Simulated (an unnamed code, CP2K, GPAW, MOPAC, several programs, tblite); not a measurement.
## What each method gives for CdSiN2 (ordering on wurtzite)

An ordered 4-atom cell of CdSiN2 on the wurtzite lattice (P3m1), relaxed with r2SCAN in the unnamed code, was computed with several methods. The symmetry is P3m1 (No. 156, trigonal); conventional cell a = 3.117 Å, c = 5.745 Å, 12.09 Å³ an atom. Around Cd lie 4 N at 2.15–2.29 Å; around Si lie 4 N at 1.62–1.91 Å; around N lie 3 Si at 1.91 Å and 1 Cd at 2.29 Å; around N lie 1 Si at 1.62 Å and 3 Cd at 2.15 Å. The cell comes from a prototype generator: it can be a known phase or a hypothetical one. Spin polarisation is off.

```xyz
4
Lattice="3.1173 0.0000 0.0000 -1.5587 2.6997 0.0000 0.0000 0.0000 5.7446" Properties=species:S:1:pos:R:3 pbc="T T T"
Cd    0.0000    1.7998    0.0616
Si    1.5587    0.8999    3.0079
N     0.0000    1.7998    2.3549
N     1.5587    0.8999    4.6286
```

Gaps and times are for a single point on this cell; volume and bulk modulus come from each method's own relaxation or energy curve at fixed shape, which is too stiff where a cell has free coordinates or axes. Times are rough, from shared hosts (Arm Neoverse V1), and each method has its own mesh and cell size. A double dagger marks a value from a curve with shape and coordinates held. PM6 (MOPAC): levels, charges or heat of formation failed a check of plausibility, so no values are given. A star marks a curve whose lowest point is an end point. PM6 (MOPAC), PM7 (MOPAC), GFN1-xTB (tblite), GFN2-xTB (tblite) treat a cluster of cells at its zone centre, which samples few k points: where these miss a band edge, the gap comes out too large for that reason alone. Gaps from k meshes are read at a limited set of points (mesh, symmetry points, PBE's band edges), so each method's own least gap may be somewhat smaller. xTB and the PM methods were fitted mostly to molecules, and can miss a solid's gap by electronvolts. Minimal bases can be far off for gaps. d marks a direct gap, i an indirect one (no mark: not told apart), a dash a value that wasn't computed or didn't pass its checks.

| method | kind | gap (eV) | own volume (Å³/atom) | bulk modulus (GPa) | atoms computed | processor time |
| --- | --- | --- | --- | --- | --- | --- |
| light PBE (260 eV and a coarse mesh) | light plane-wave | overlap 0.01 | – | – | 4 | 1.6 s |
| GFN1-xTB (tblite) | tight binding | 0.36 | 13.35*‡ | 91*‡ | 128 | – |
| PBE | semilocal | overlap 0.01 | 12.43 | 162‡ | 4 | 11 s |
| PBE/SZV (CP2K) | small basis | overlap 0.02 | – | – | 4 | – |
| PM7 (MOPAC) | semi-empirical | 5.24 | – | – | 128 | – |
| PM6 (MOPAC) | semi-empirical | – | – | – | 128 | – |
| GFN2-xTB (tblite) | tight binding | 0.60 | 10.94*‡ | 147*‡ | 128 | – |
| r2SCAN | semilocal | 0 | 12.09 | 182‡ | 4 | 20 s |
| PBE/single zeta (GPAW) | small basis | 0.01 | – | – | 4 | – |
| PBE/DZVP (CP2K) | small basis | overlap 0.01 | 12.55‡ | 156‡ | 4 | – |

Volumes against r2SCAN's: PBE +2.8 %.

With PBE and r2SCAN the bands overlap or touch, or nearly. Semilocal functionals can close a real gap, so this doesn't show a metal; small gaps of other methods may in turn close between the points read or with spin-orbit coupling, and the solid may be a semimetal.

Spin-orbit coupling is left out.
